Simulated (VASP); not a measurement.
**SnF3: phonons with PBE**

The system is SnF3.

```
CELL_PARAMETERS angstrom
2.96744 1.71325 5.12084
-2.96744 1.71325 5.12084
0.00000 -3.42650 5.12084
ATOMIC_POSITIONS crystal
Sn 0.50000 0.50000 0.50000
Sn 0.00000 0.00000 0.00000
F 0.63594 0.27415 0.81735
F 0.36407 0.72585 0.18265
F 0.81735 0.63594 0.27415
F 0.18265 0.36407 0.72585
F 0.27415 0.81735 0.63594
F 0.72585 0.18265 0.36407
```

The cell was built by a generator and needn't be a form met in nature.

```
Program                : VASP 6.6.1
Task                   : phonons
Functional             : PBE
Potentials or basis    : VASP PAW PBE potentials, release 64 (Sn_d, F)
Cutoff                 : 520 eV
k mesh                 : 6 × 6 × 6
Occupations            : gaussian, width 0.03 eV
Spin                   : no spin polarisation
By perturbation theory : no
Further INCAR settings : ALGO = Fast; EDIFF = 1e-08; IBRION = 6; POTIM = 0.015; NSW = 1
```

- Relaxed volume: 19.70 Å³/atom
- Relaxed cell: a = 6.165 Å, b = 6.165 Å, c = 6.165 Å, α = 57.86°, β = 57.86°, γ = 57.86°
- Space group after relaxing (to 0.05 Å): R-3 (No. 148)
- Highest phonon frequency at Γ, LO-TO splitting left out: 517 cm⁻¹

The path:
```csv
step,energy change (eV),largest force (eV/Å),pressure (GPa),volume (Å³)
1,0.0000,0.0021,0.07,156.21
2,0.0000,0.0102,-0.02,156.39
3,0.0000,0.0083,0.00,156.35
4,0.0000,0.0092,-0.01,156.37
5,-0.0001,0.0040,0.00,156.41
6,-0.0001,0.0034,0.00,156.44
7,-0.0001,0.0041,0.00,156.45
8,-0.0001,0.0041,0.00,156.46
9,-0.0001,0.0041,0.00,156.48
10,-0.0001,0.0050,0.00,156.52
11,-0.0001,0.0085,0.01,156.61
12,-0.0001,0.0062,0.00,156.56
13,-0.0001,0.0058,0.01,156.57
14,-0.0002,0.0048,0.01,156.62
15,-0.0002,0.0032,0.01,156.71
16,-0.0002,0.0038,0.02,156.89
17,-0.0002,0.0128,-0.07,157.11
18,-0.0002,0.0045,-0.01,156.97
19,-0.0003,0.0044,-0.02,157.04
20,-0.0003,0.0047,-0.03,157.26
21,-0.0003,0.0060,-0.07,157.70
22,-0.0003,0.0051,-0.05,157.45
23,-0.0003,0.0050,-0.04,157.46
24,-0.0004,0.0076,0.00,157.46
25,-0.0004,0.0088,0.01,157.46
26,-0.0004,0.0072,0.01,157.47
27,-0.0004,0.0029,0.01,157.50
28,-0.0004,0.0078,0.01,157.56
29,-0.0004,0.0027,0.01,157.52
30,-0.0004,0.0022,0.00,157.54
31,-0.0004,0.0017,0.00,157.56
```

Final structure:
```xyz
8
Lattice="2.9823 1.7218 5.1139 -2.9823 1.7218 5.1139 0.0000 -3.4437 5.1139" Properties=species:S:1:pos:R:3 pbc="T T T"
Sn    0.0000    0.0000    7.6708
Sn    0.0000    0.0000    0.0000
F     1.0928   -1.2255    8.8348
F    -1.0928    1.2255    6.5069
F     0.5149    1.5592    8.8348
F    -0.5149   -1.5592    6.5069
F    -1.6078   -0.3337    8.8348
F     1.6078    0.3337    6.5069
```

Phonon frequencies in cm⁻¹ (negative: imaginary):
| q point | frequencies |
| --- | --- |
| (0.000, 0.000, 0.000) | 0 0 0 53 53 105 106 106 107 125 125 134 210 213 218 218 219 219 417 417 458 458 460 517 |

It took 37 min on 4 MPI ranks on Intel(R) Xeon(R) 6975P-C (Granite Rapids), on a shared host, peak memory 1.1 GiB a rank.
